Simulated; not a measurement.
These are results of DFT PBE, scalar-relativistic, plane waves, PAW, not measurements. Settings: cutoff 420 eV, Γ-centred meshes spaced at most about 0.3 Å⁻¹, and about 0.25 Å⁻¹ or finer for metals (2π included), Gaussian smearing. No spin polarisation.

Formation energies are uncorrected and refer to the elements' standard structures at the same level.

Temperature and zero-point effects are left out. Only the structures computed here compete, so a lower one can exist. These runs have no spin–orbit coupling, which can matter for Hf.

A search for HfGe3 gave 7 distinct relaxed structures. Coordination counts Ge atoms around Hf (those within 1.25 times the shortest such distance or 1.15 times the sum of covalent radii, 1.27 where that leaves under three; a plus sign parts nearer from farther groups). Cells relaxed within their symmetry can be saddle points.

Q: What is the best candidate for HfGe3?

A: The one with Hf and Ge ordered on hcp sites, space group Pmmn (No. 59), reached from: Ni3Sb type (Pmmn). It has a = 5.152 Å, b = 5.575 Å, c = 5.133 Å, 18.4 Å³/atom, no gap on the mesh. Around Hf lie 8 Ge at 2.79–2.99 Å and 4 Ge at 3.21 Å; Ge on a site of symmetry m has 1 Ge at 2.65 Å, 5 Ge at 2.85–2.93 Å, 2 Hf at 2.92–2.99 Å, 2 Hf at 3.21 Å and 2 Ge at 3.27 Å; Ge on a site of symmetry mm2 has 4 Hf at 2.79–2.82 Å, 4 Ge at 2.87–2.91 Å and 4 Ge at 3.27 Å. Its energy over the elements is −0.15 eV/atom. Whether it is stable depends on the other phases of the system, which aren't compared here. An observed structure of this formula, if there is one, may be missing.

```cif
data_structure
_symmetry_space_group_name_H-M 'Pmmn:1'
_symmetry_Int_Tables_number 59
_cell_length_a 5.1523
_cell_length_b 5.5751
_cell_length_c 5.1328
_cell_angle_alpha 90.000
_cell_angle_beta 90.000
_cell_angle_gamma 90.000
_cell_volume 147.44
loop_
_atom_site_label
_atom_site_type_symbol
_atom_site_symmetry_multiplicity
_atom_site_Wyckoff_symbol
_atom_site_fract_x
_atom_site_fract_y
_atom_site_fract_z
_atom_site_occupancy
Hf1 Hf 2 a 0.00000 0.00000 0.61052 1
Ge1 Ge 4 e 0.00000 0.26241 0.11821 1
Ge2 Ge 2 b 0.50000 0.00000 0.38682 1
```

Q: How much higher is the Fm-3m structure with 19.5 Å³/atom and coordination Hf 8+6 (reached from: Mg3Cd type (Fm-3m))?

A: 0.34 eV/atom. It has the BiF3 (D0_3) type. It has no gap on its mesh.

Q: How much higher is the Pm-3m structure with 35.1 Å³/atom and coordination Hf 6 (reached from: random cell)?

A: 0.73 eV/atom. It has the ReO3 type. It has no gap on its mesh.
